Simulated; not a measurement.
Structure relaxation of Cu3H

Theory: DFT PBE, scalar-relativistic, plane waves, PAW. Cutoff 420 eV, Γ-centred k mesh, Gaussian smearing, no spin polarisation in the final step.

The start puts Cu3H on the ReO3 structure type (Pm-3m, No. 221), with H in place of Re, Cu in place of O, at a guessed volume.

```
Cu H
1.0
     3.82801    0.00000    0.00000
     0.00000    3.82801    0.00000
     0.00000    0.00000    3.82801
Cu H
3 1
Direct
  0.50000 0.00000 0.00000
  0.00000 0.50000 0.00000
  0.00000 0.00000 0.50000
  0.00000 0.00000 0.00000
```

Cell and atoms relax at zero pressure; the relaxation can't lower the symmetry of the start. After a coarse first stage the cell is made exact in the group found at 0.06 Å.

Energies over the elements count from the elements' standard structures at the same level (H₂ as a molecule), with no empirical corrections.

**Question.** What does it relax into?

**Answer.** It keeps Pm-3m (No. 221). The result has the ReO3 structure. Conventional cell: a = 3.600 Å. Cu has 2 H at 1.80 Å; H is coordinated by 6 Cu at 1.80 Å.

Space group Pm-3m (No. 221). a = 3.600 Å, b = 3.600 Å, c = 3.600 Å, α = 90.00°, β = 90.00°, γ = 90.00°
```
atom site symmetry x y z
  Cu    3d    4/mm.m  0.5000  0.0000  0.0000
   H    1a m-3m  0.0000  0.0000  0.0000
```

**Question.** What are its volume, energy, density and gap?

**Answer.** The volume per atom is 11.67 Å³ and the density is 6.82 g/cm³. The energy over the elements is 0.38 eV/atom and the gap on the 14×14×14 mesh is 0 eV (a metal).

The final run used a 14×14×14 mesh on its 4-atom cell and 0.10 eV smearing. The k mesh leaves about 4 meV/atom of noise in metals. Symmetry constrained the relaxation, so the result can be a saddle point.

Cost: 4 runs of about 1.2 core-minutes in all, on Arm Neoverse V1 (shared hosts).